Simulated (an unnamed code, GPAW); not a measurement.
# C2 in line between two Pd chains: relaxation, then transmission at several levels, part 2 of 3

Aim: the conductance of C2 in line between two Pd chains after relaxation, and whether geometry, basis or functional moves it most.

GPAW 26.7.0 and the unnamed code; unnamed-code plane waves; relaxation of the junction with the lead ends held; PAW set soft_1 (the session's first sound run).

So far, transmission at the Fermi level (one spin): step 3 (plane-wave reference (PBE)) 2.44. Also open channels of the lead at the Fermi level (one spin): step 3 4.

**4. GPAW, dzp**

Localised orbitals split the wire into layers that couple to their neighbours alone, which is what the Green's function method needs; double zeta with polarisation is the usual level for numbers.

This step: GPAW LCAO, PAW setups; Landauer transmission from Green's functions with principal layers (ASE), zero bias (GPAW 26.7.0).

Input file run.py:

```python
import json
import numpy as np
from ase import Atoms
from ase.transport.calculators import TransportCalculator
from gpaw import GPAW, FermiDirac
from gpaw.lcao.tools import get_lcao_hamiltonian
from scipy.linalg import eigh

# The junction with lead layers at both ends, along the third cell vector
device = Atoms(
    ['Pd', 'Pd', 'Pd', 'Pd', 'Pd', 'Pd', 'Pd', 'Pd', 'C', 'C', 'Pd', 'Pd', 'Pd', 'Pd', 'Pd', 'Pd', 'Pd', 'Pd'],
    positions=[
        [4.50000, 4.50000, 1.25000],
        [4.50000, 4.50000, 3.75000],
        [4.50000, 4.50000, 6.25000],
        [4.50000, 4.50000, 8.75000],
        [4.50000, 4.50000, 11.25000],
        [4.50000, 4.50000, 13.75000],
        [4.46670, 4.22480, 16.32736],
        [4.59131, 5.09627, 18.77448],
        [4.52085, 4.60353, 20.59936],
        [4.48250, 4.39210, 21.86792],
        [4.36861, 3.90028, 23.69001],
        [4.56822, 4.76796, 26.13247],
        [4.50000, 4.50000, 28.70700],
        [4.50000, 4.50000, 31.20700],
        [4.50000, 4.50000, 33.70700],
        [4.50000, 4.50000, 36.20700],
        [4.50000, 4.50000, 38.70700],
        [4.50000, 4.50000, 41.20700]],
    cell=[[9.0, 0.0, 0.0], [0.0, 9.0, 0.0], [0.0, 0.0, 42.457]],
    pbc=True)

# One principal layer of the lead: the first 5 atoms of the device
lead = Atoms(
    ['Pd', 'Pd', 'Pd', 'Pd', 'Pd'],
    positions=[
        [4.50000, 4.50000, 1.25000],
        [4.50000, 4.50000, 3.75000],
        [4.50000, 4.50000, 6.25000],
        [4.50000, 4.50000, 8.75000],
        [4.50000, 4.50000, 11.25000]],
    cell=[[9.0, 0.0, 0.0], [0.0, 9.0, 0.0], [0.0, 0.0, 12.5]],
    pbc=True)

settings = dict(mode='lcao', basis='dzp', xc='PBE', h=0.2,
                occupations=FermiDirac(0.1), maxiter=250,
                mixer=dict(beta=0.1, nmaxold=8, weight=100.0),
                convergence=dict(density=0.0001))
energies = np.arange(-2, 2 + 1e-9, 0.025)
eta = 0.0001
n1, n2 = 1, 1
# k and -k transmit alike, so half of the mesh across the current serves
mesh = [(i, j) for i in range(n1) for j in range(n2) if (i, j) <= (-i % n1, -j % n2)]
weights = np.array([1 if (i, j) == (-i % n1, -j % n2) else 2 for i, j in mesh]) / (n1 * n2)

# [... helper functions left out ...]
fermi_lead = ground_state(lead, (1, 1, 9), 'lead.txt')
fermi_device = ground_state(device, (1, 1, 2), 'device.txt')
# [... loop over the mesh left out, but for ...]
        # Shift the lead onto the potential of the device's first layer
        shift = ((H[:, 0, 0] - H0[:, 0, 0]) / S0[0, 0]).real.mean()
# [...]
kT = 8.617333e-5 * 300
bias = [0.1, 0.2, 0.5, 1.0, 1.5, 2.0]
# [... integrals and printing left out ...]
```

Started as:

```
> OMP_NUM_THREADS=1 OPENBLAS_NUM_THREADS=1 python run.py
```

This step gave:

```
conductance                                    : 2.308 G₀
largest coupling past the next principal layer : 1.07e-4 eV
largest misfit of the first principal layer    : 0.04375 eV
shift that aligns the lead                     : -9.75e-4 eV
basis functions of the junction                : 458
basis functions of a principal layer           : 135
transmission at the Fermi level (one spin)     : 2.429
```

One spin. The transmission, zone mean by energy, zero at the Fermi level:

energy (eV), transmission, zone mean and a bar:
```
   -2.000       1.03 ###########
   -1.800       1.15 ############
   -1.600       1.46 ################
   -1.400       1.73 ###################
   -1.375       1.74 ###################
   -1.200       1.45 ###############
   -1.000       0.59 ######
   -0.800       1.78 ###################
   -0.775       1.85 ####################
   -0.600       1.33 ##############
   -0.500       1.96 #####################
   -0.400       1.61 #################
   -0.200       2.32 #########################
   -0.100       2.74 ##############################
    0.000       2.43 ###########################
    0.200       0.38 ####
    0.400       0.23 ##
    0.600       0.15 #
    0.800       0.11 
    1.000       0.09 
    1.200       0.08 
    1.400       0.07 
    1.600       0.07 
    1.800       0.07 
    2.000       0.07
```

Crossings of the lead's bands, unfolded to its shortest repeat. The open channels, zone mean by energy, zero at the Fermi level:

```csv
energy (eV),"open channels, zone mean"
-2.000,3
-1.900,3
-1.800,3
-1.700,3
-1.600,3
-1.500,3
-1.400,3
-1.300,3
-1.200,3
-1.100,3
-1.000,5
-0.900,5
-0.800,5
-0.700,5
-0.600,5
-0.500,5
-0.400,4
-0.300,4
-0.200,4
-0.100,4
0.000,4
0.100,4
0.200,1
0.300,1
0.400,1
0.500,1
0.600,1
0.700,1
0.800,1
0.900,1
1.000,1
1.100,1
1.200,1
1.300,1
1.400,1
1.500,1
1.600,1
1.700,1
1.800,1
1.900,1
2.000,1
```

Not self-consistent under bias; the bias window is split evenly. The current through one cell, from the zero-bias transmission by bias:

```csv
bias (V),"current through one cell, from the zero-bias transmission (μA)"
0.100,17.6
0.200,33.3
0.500,67.5
1.000,104
1.500,136
2.000,159
```

The transmission of the three most open eigenchannels by energy, zero at the Fermi level:

```csv
energy (eV),channel 1,channel 2,channel 3
-2.000,0.793,0.231,0.00580
-1.900,0.828,0.220,0.0123
-1.800,0.866,0.257,0.0256
-1.700,0.901,0.334,0.0499
-1.600,0.928,0.444,0.0872
-1.500,0.943,0.558,0.130
-1.400,0.943,0.624,0.164
-1.300,0.926,0.590,0.174
-1.200,0.881,0.414,0.151
-1.100,0.779,0.152,0.0842
-1.000,0.563,0.0149,0.00743
-0.900,0.416,0.130,0.0280
-0.800,0.800,0.714,0.270
-0.700,0.789,0.715,0.190
-0.600,0.721,0.448,0.166
-0.500,0.794,0.771,0.400
-0.400,0.993,0.450,0.164
-0.300,0.730,0.697,0.327
-0.200,0.865,0.849,0.607
-0.100,0.984,0.923,0.831
0.000,0.937,0.882,0.609
0.100,0.412,0.350,0.283
0.200,0.382,2.5e-7,1.4e-11
0.300,0.291,2.5e-7,0
0.400,0.226,2.5e-7,0
0.500,0.181,2.6e-7,0
0.600,0.149,2.6e-7,0
0.700,0.126,2.7e-7,0
0.800,0.109,2.7e-7,0
0.900,0.0962,2.7e-7,0
1.000,0.0871,2.8e-7,0
1.100,0.0805,2.8e-7,0
1.200,0.0757,2.9e-7,0
1.300,0.0723,2.9e-7,0
1.400,0.0700,2.9e-7,0
1.500,0.0686,3.0e-7,0
1.600,0.0678,3.0e-7,0
1.700,0.0677,3.1e-7,0
1.800,0.0681,3.1e-7,0
1.900,0.0690,3.2e-7,0
2.000,0.0704,3.2e-7,0
```

At the Fermi level T is 2.43 against 2.44 in plane waves. Couplings past the next layer reach 1.1e-4 eV, small enough to drop; the matrix elements of the cell's first layer differ from the bulk lead's by up to 0.044 eV. That layer keeps its own values in the calculation, and only beyond it is the lead taken as perfect. The Fermi levels of lead and junction count from different zeros of potential, one for each periodic cell; with both set to zero, the small remaining shift is what aligns them. By hand: G = 2.308 × 77.48 μS = 179 μS, a resistance of 5.59 kΩ; at 0.1 V a linear junction would pass 17.9 μA, and the integral over the bias window gives 17.6 μA.

**5. Single-zeta polarised basis**

The second zeta is dropped, the polarisation orbitals stay.

run.py: that of step 4 with these lines changed.

```diff
@@ -45,3 +45,3 @@
 
-settings = dict(mode='lcao', basis='dzp', xc='PBE', h=0.2,
+settings = dict(mode='lcao', basis='szp(dzp)', xc='PBE', h=0.2,
                 occupations=FermiDirac(0.1), maxiter=250,
```

Numbers from this step:

- conductance: 1.792 G₀
- largest coupling past the next principal layer: 1.09e-4 eV
- largest misfit of the first principal layer: 0.06640 eV
- shift that aligns the lead: -7.18e-4 eV
- basis functions of the junction: 258
- basis functions of a principal layer: 75
- transmission at the Fermi level (one spin): 1.979

One spin. The transmission, zone mean by energy, zero at the Fermi level:

energy (eV), transmission, zone mean and a bar:
```
   -2.000       0.67 #######
   -1.900       0.74 ########
   -1.800       0.86 #########
   -1.700       1.02 ###########
   -1.600       1.23 ##############
   -1.500       1.39 ################
   -1.475       1.40 ################
   -1.400       1.29 ###############
   -1.300       0.89 ##########
   -1.200       0.66 #######
   -1.100       0.55 ######
   -1.000       1.02 ###########
   -0.900       1.48 #################
   -0.875       1.51 #################
   -0.800       1.39 ################
   -0.700       1.00 ###########
   -0.625       1.48 #################
   -0.600       0.76 ########
   -0.500       1.19 #############
   -0.400       1.68 ###################
   -0.300       1.58 ##################
   -0.200       1.97 #######################
   -0.100       2.52 #############################
   -0.075       2.58 ##############################
    0.000       1.98 #######################
    0.100       0.56 ######
    0.200       0.29 ###
    0.300       0.19 ##
    0.400       0.15 #
    0.500       0.12 #
    0.600       0.10 #
    0.700       0.09 
    0.800       0.09 
    0.900       0.08 
    1.000       0.07 
    1.100       0.07 
    1.200       0.07 
    1.300       0.06 
    1.400       0.06 
    1.500       0.06 
    1.600       0.06 
    1.700       0.06 
    1.800       0.06 
    1.900       0.06 
    2.000       0.06
```

The conductance, 1.79 G₀, lies 22 % below that of the dzp run.

**6. Minimal basis**

The minimal basis is the cheapest rung: no second zeta and no polarisation.

run.py: that of step 5 with these lines changed.

```diff
@@ -45,3 +45,3 @@
 
-settings = dict(mode='lcao', basis='szp(dzp)', xc='PBE', h=0.2,
+settings = dict(mode='lcao', basis='sz(dzp)', xc='PBE', h=0.2,
                 occupations=FermiDirac(0.1), maxiter=250,
```

Numbers from this step:

| Property | Result |
| --- | --- |
| conductance | 1.739 G₀ |
| largest misfit of the first principal layer | 0.03495 eV |
| shift that aligns the lead | 1.42e-5 eV |
| basis functions of the junction | 200 |
| basis functions of a principal layer | 60 |
| transmission at the Fermi level (one spin) | 1.840 |

One spin. Transmission, zone mean against energy, zero at the Fermi level:

```csv
energy (eV),"transmission, zone mean"
-2.000,0.820
-1.900,0.892
-1.800,1.01
-1.700,1.17
-1.600,1.38
-1.500,1.56
-1.450,1.59
-1.400,1.54
-1.300,1.16
-1.200,0.767
-1.100,0.558
-1.000,0.837
-0.900,1.61
-0.825,1.73
-0.800,1.70
-0.700,1.23
-0.600,1.83
-0.500,1.14
-0.400,1.79
-0.300,1.90
-0.200,2.28
-0.125,2.45
-0.100,2.44
0.000,1.84
0.100,0.781
0.200,0.403
0.300,0.243
0.400,0.172
0.500,0.135
0.600,0.113
0.700,0.0988
0.800,0.0882
0.900,0.0803
1.000,0.0743
1.100,0.0698
1.200,0.0663
1.300,0.0638
1.400,0.0620
1.500,0.0608
1.600,0.0603
1.700,0.0602
1.800,0.0606
1.900,0.0616
2.000,0.0630
```

The conductance, 1.74 G₀, lies 25 % below that of the dzp run.

**7. RPBE in the dzp basis: xc = "RPBE"**

Back in the dzp basis, the functional changes from PBE to RPBE, to set the spread between functionals beside that between bases.

run.py: that of step 6 with these lines changed.

```diff
@@ -45,3 +45,3 @@
 
-settings = dict(mode='lcao', basis='sz(dzp)', xc='PBE', h=0.2,
+settings = dict(mode='lcao', basis='dzp', xc='RPBE', h=0.2,
                 occupations=FermiDirac(0.1), maxiter=250,
```

This step gave:

| Item | Value |
| --- | --- |
| conductance | 2.307 G₀ |
| largest coupling past the next principal layer | 1.02e-4 eV |
| largest misfit of the first principal layer | 0.04988 eV |
| shift that aligns the lead | -0.001361 eV |
| basis functions of the junction | 458 |
| basis functions of a principal layer | 135 |
| transmission at the Fermi level (one spin) | 2.436 |

The conductance equals that of the dzp run to 0.2 %.

**8. The structure as built: geometry = "as built"**

The dzp basis with PBE on the structure as first built shows what the relaxation was worth.

run.py: that of step 7 with these lines changed.

```diff
@@ -18,8 +18,8 @@
         [4.50000, 4.50000, 13.75000],
-        [4.46670, 4.22480, 16.32736],
-        [4.59131, 5.09627, 18.77448],
-        [4.52085, 4.60353, 20.59936],
-        [4.48250, 4.39210, 21.86792],
-        [4.36861, 3.90028, 23.69001],
-        [4.56822, 4.76796, 26.13247],
+        [4.50000, 4.50000, 16.25000],
+        [4.50000, 4.50000, 18.75000],
+        [4.50000, 4.50000, 20.60850],
+        [4.50000, 4.50000, 21.84850],
+        [4.50000, 4.50000, 23.70700],
+        [4.50000, 4.50000, 26.20700],
         [4.50000, 4.50000, 28.70700],
@@ -45,3 +45,3 @@
 
-settings = dict(mode='lcao', basis='dzp', xc='RPBE', h=0.2,
+settings = dict(mode='lcao', basis='dzp', xc='PBE', h=0.2,
                 occupations=FermiDirac(0.1), maxiter=250,
```

Numbers from this step:

```yaml
conductance: 2.829 G₀
largest_coupling_past_the_next_principal_layer: 1.07e-4 eV
largest_misfit_of_the_first_principal_layer: 0.04254 eV
shift_that_aligns_the_lead: 5.39e-5 eV
transmission_at_the_fermi_level_one_spin: 2.867
```

The conductance, 2.83 G₀, lies 23 % above that of the dzp run.

**9. Cost and result by level**

Times are wall times on the hardware named with each run. The runs compared:

```csv
no.,run,conductance (G₀),time,memory (GiB)
1,pw PBE,2.353,2.1 min,5.2
2,dzp,2.308,-,-
3,szp,1.792,-,-
4,sz,1.739,-,-
5,dzp RPBE,2.307,-,-
6,asbuilt,2.829,-,-
```

**10. The levels side by side**

The curves are compared point by point over the common energies.

This step: comparison of transmission over codes, levels and geometry; PAW set soft_1 (GPAW 26.7.0).

Ladder, by row:

```csv
step,code,T at the Fermi level (sum over the listed spins),conductance (G0),r.m.s. T(E) from the first,wall time (s),peak memory (GiB),threads
pw-pbe,unnamed code,2.443,2.353,0,128.8,5.224,4
dzp,GPAW,2.429,2.308,0.2132,-,-,-
szp,GPAW,1.979,1.792,0.333,-,-,-
sz,GPAW,1.84,1.739,0.2216,-,-,-
dzp-RPBE,GPAW,2.436,2.307,0.193,-,-,-
asbuilt,GPAW,2.867,2.829,0.4162,-,-,-
```

Table of transmission, zone mean, sum over the listed spins by energy, zero at the Fermi level:

```csv
energy (eV),pw-pbe,dzp,szp,sz,dzp-RPBE,asbuilt
-2.000,1.14,1.03,0.672,0.820,1.00,1.65
-1.800,1.26,1.15,0.855,1.01,1.13,1.80
-1.600,1.59,1.46,1.23,1.38,1.45,1.70
-1.425,1.79,1.72,1.35,1.57,1.71,1.51
-1.400,1.78,1.73,1.29,1.54,1.73,1.49
-1.200,1.18,1.45,0.662,0.767,1.39,1.31
-1.000,0.540,0.586,1.02,0.837,0.563,1.28
-0.875,1.71,0.824,1.51,1.69,1.05,1.37
-0.825,1.79,1.56,1.47,1.73,1.70,1.43
-0.800,1.77,1.78,1.39,1.70,1.82,1.47
-0.600,2.01,1.33,0.760,1.83,1.30,1.96
-0.500,1.15,1.96,1.19,1.14,1.20,2.37
-0.400,1.76,1.61,1.68,1.79,1.64,2.47
-0.200,2.40,2.32,1.97,2.28,2.30,2.74
-0.125,2.61,2.70,2.42,2.45,2.72,2.82
-0.100,2.63,2.74,2.52,2.44,2.77,2.84
-0.075,2.63,2.73,2.58,2.38,2.77,2.85
0.000,2.44,2.43,1.98,1.84,2.44,2.87
0.200,0.325,0.382,0.294,0.403,0.396,0.918
0.400,0.204,0.226,0.145,0.172,0.236,0.357
0.600,0.137,0.149,0.105,0.113,0.158,0.147
0.800,0.103,0.109,0.0852,0.0882,0.117,0.0867
1.000,0.0845,0.0871,0.0733,0.0743,0.0936,0.0629
1.200,0.0751,0.0757,0.0659,0.0663,0.0811,0.0509
1.400,0.0706,0.0700,0.0617,0.0620,0.0746,0.0438
1.600,0.0693,0.0678,0.0598,0.0603,0.0720,0.0390
1.800,0.0703,0.0681,0.0600,0.0606,0.0721,0.0354
2.000,0.0732,0.0704,0.0618,0.0630,0.0744,0.0326
```

[end of part 2 of 3]

[Logs are printed without paths, hosts, clocks, repeated set-up lines and the standing remarks that a program may print on its own settings, such as how far it seeks lower states.]

[Hosts, paths, dates, database ids (printed as entryN), source tags and the programs' standing remarks are cut or masked in the printed files.]
